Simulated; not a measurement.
input.yaml

```yaml
crystal:
  lattice:
    - [-2.1134034647, 1.738414761, 1.5489521901]
    - [1.738414761, -2.1134034647, 1.5489521901]
    - [3.8949442366, 3.8949442366, -2.2357446877]
  atoms:
    - { symbol: Mg, position: [0.9583558781, 0.0416441219, 1.0] }
    - { symbol: Mg, position: [0.7916441219, 0.2083558781, 0.5] }
hamiltonian:
  xc: lda
  pseudopotentials:
    kind: paw
    paw:
      Mg: "pseudopotentials/Mg.paw"
basis:
  ecutwfc: 420
  fft_grid_basis: typed
kpoints:
  mp_grid: { grid: [21, 21, 10], shift: [0, 0, 0] }
magnetization:
  spin_polarized: false
scf:
  occupations: { method: fermi_dirac, width: 0.1 }
```

Output

```
Warning: the record states the generating functional pbe (its physics header spells it `PBE`), which answers neither for hamiltonian.xc's functional nor for the lda family's — results may be inconsistent (PPs are generated against a specific XC)
Engine: dft, aarch64-unknown-linux-gnu
Pseudopotentials: kind: paw
Pseudopotential: Mg, paw, valence charge 10, recommended cutoff 420 eV (normal) 
Functional definition: SPW92
  exchange = slater_x
  correlation = pw_c
Crystal: 2 atoms, lattice volume = 43.247 Å³
Basis set: ecut = 420 eV, 845 PW (Γ)
Bands: 14, of which v1, the nominal top of the filled ones, is band 10 counted from 1 (9 counted from 0)
Symmetry: 4 space group operations
Space group: C2/c (ITA 15), of the structure as read, at distance tolerance 3.5e-5 Å
k-points: 1166 of 4410
Non-local potential: Mg, projectors of the file, l = 0: 3, l = 1: 2, l = 2: 1
PAW form: soft (Blöchl's): semilocal exchange-correlation on the pseudo side does not see the compensation charge
PAW frozen core: Mg, regenerated for the run's functional, and the local potential with it (the file was generated under x = pbe(κ = 0.804, μ = 0.2195149727645171), c = pbe(β = 0.06672455060314922))
PAW one-centre angular grid: Mg, 110 points (default); XC on 64 Gauss nodes
Initial density: superposition of atomic densities (neutral atoms: chi_scale 0, normalization atom), corrected by the library's trained network
Initial wavefunctions: pseudopotential atomic-orbital guess
Functional: x = slater, c = lda
SCF iter   1: F=—  HF=-3803.227808 eV  |F-HF|=—  |Δ(HF+E_count)|=         —  Δρ=6.47e-3  dr2=6.26e-3  ethr=1.77e-3  ⟨swp⟩=5.0  Hψ=82758  notcnv=0
SCF iter   2: F=—  HF=-3803.220075 eV  |F-HF|=—  |Δ(HF+E_count)|=   7.73e-3  Δρ=2.54e-3  dr2=1.34e-3  ethr=3.13e-5  ⟨swp⟩=2.0  Hψ=35798  notcnv=0
SCF iter   3: F=—  HF=-3803.219565 eV  |F-HF|=—  |Δ(HF+E_count)|=   5.10e-4  Δρ=4.31e-4  dr2=6.84e-5  ethr=6.70e-6  ⟨swp⟩=2.0  Hψ=25652  notcnv=0
SCF iter   4: F=—  HF=-3803.219580 eV  |F-HF|=—  |Δ(HF+E_count)|=   1.57e-5  Δρ=3.32e-5  dr2=1.99e-7  ethr=3.42e-7  ⟨swp⟩=1.0  Hψ=16324  notcnv=0
iter 5 did not close the SCF: its close was put off for the readings that it lacked (scf_convergence_deferred on its scf_iter line)
SCF iter   5: F=-3803.219580 eV  HF=-3803.219580 eV  |F-HF|=6.46e-9  |Δ(HF+E_count)|=   8.96e-8  Δρ=3.53e-6  dr2=2.74e-9  ethr=9.95e-10  ⟨swp⟩=2.0  Hψ=28099  notcnv=0
SCF iter   6: F=-3803.219580 eV  HF=-3803.219580 eV  |F-HF|=1.14e-11  |Δ(HF+E_count)|=   3.94e-9  Δρ=1.38e-7  dr2=5.40e-12  ethr=1.37e-11  ⟨swp⟩=1.0  Hψ=49444  notcnv=0
SCF 1 converged in 6 iterations: F = -3803.219580 eV  dr2 = 5.40e-12
SCF converged after 6 iterations
Free energy (F): -3803.219580 eV
Harris-Foulkes:  -3803.219580 eV  (|F-HF|=1.14e-11)
Internal energy: -3803.194452 eV  (E = F + TS)
E sigma→0 (E₀):  -3803.207016 eV
Entropy (-TS):   -0.025128 eV (-12.564 meV/atom)
Fermi energy:    5.966849 eV
--- Per-component energies (eV) ---
  E_band       = -705.322005
  E_kinetic    = 151.163170
  E_local      = -3193.145370  (includes V_loc(G=0)·N_el)
  E_nonlocal   = 193.245777
  E_hartree    = 1137.344924
  E_xc         = -56.835191
  E_vxc        = -73.888710  (∫ρ·V_xc dr)
  E_paw        = -542.547194  (= ΣΔE_a)
  E_vpaw       = -57.386625  (= ΣTr[D̂ρ^β])
  E_aug_tail   = 0.000001  (compensation charges beyond the density's cutoff)
  E_ewald      = -1492.721528
  E_core_change = 0.300959  (= ΣΔE_core)
  E_smearing   = -0.025128  (= −TS)
  E_closure    = 0.000000  (closes the sum)
  Σ components = -3803.219580   (vs F -3803.219580, Δ=0.00e0)
```

Timing: the run behind this (2 atoms in its input) took 14 s of wall time on 2 threads (processor not recorded). The program was a development build.
